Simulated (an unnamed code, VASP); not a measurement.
# Two plane-wave programs on Ta2N

```
CELL_PARAMETERS angstrom
3.51037 0.00000 0.00000
-1.75518 3.04007 0.00000
0.00000 0.00000 4.74555
ATOMIC_POSITIONS crystal
Ta 0.66667 0.33333 0.33710
Ta 0.00000 0.00000 0.49221
N 0.33333 0.66667 0.81968
```

Alike in both runs: task relaxation of cell and atoms; functional PBE; k mesh 6 × 6 × 4; occupations gaussian, width 0.1 eV; no spin polarisation.

|  | VASP | unnamed code |
| --- | --- | --- |
| version | VASP 6.6.1 | unnamed code |
| potentials or method | VASP PAW PBE potentials, release 64 (Ta_pv, N) | scalar-relativistic, plane waves, PAW |
| plane-wave cutoff (eV) | 600 | 420 |
| valence electrons in the cell | 27 | 31 |

VASP gave:

* gap on the k mesh at the Fermi level, each at its own relaxed structure (eV): none
* relaxed volume (Å³/atom): 13.60
* relaxed cell length with the largest relative difference (Å): 4.860
* energy change over the relaxation (meV/atom): -4913

**Question.** What did the unnamed code give for the same quantities?

**Answer.** gap on the k mesh at the Fermi level, each at its own relaxed structure (eV): none; relaxed volume (Å³/atom): 13.60; relaxed cell length with the largest relative difference (Å): 4.856; energy change over the relaxation (meV/atom): -4891.

A gap of «none» marks a metal or a gap that the smearing closes. The two sets of potentials don't hold the same shells in valence.

Caveats: the volume moved by over 15 % (VASP). Spin-orbit coupling is left out, which matters for the levels of Ta.

How long it took:

|  | VASP | unnamed code |
| --- | --- | --- |
| wall time | not given | 27 s |
| run on | 1 core | 1 thread |
| processor | Intel Xeon 6975P-C (Granite Rapids) | Intel Xeon Platinum 8259CL (Skylake/Cascade Lake) |
| launch command | `mpirun -np 1 vasp_std > vasp.out` | `dft run input.yaml --threads 1 --pin off --max-ram 2560MiB --backend cpu --events-out ev --progress --plain --runs-dir out` |

Each time is that of a single run on a host shared with other jobs, which can slow it. The unnamed code's time covers its whole relaxation, of 11 steps. The unnamed code was a development build.
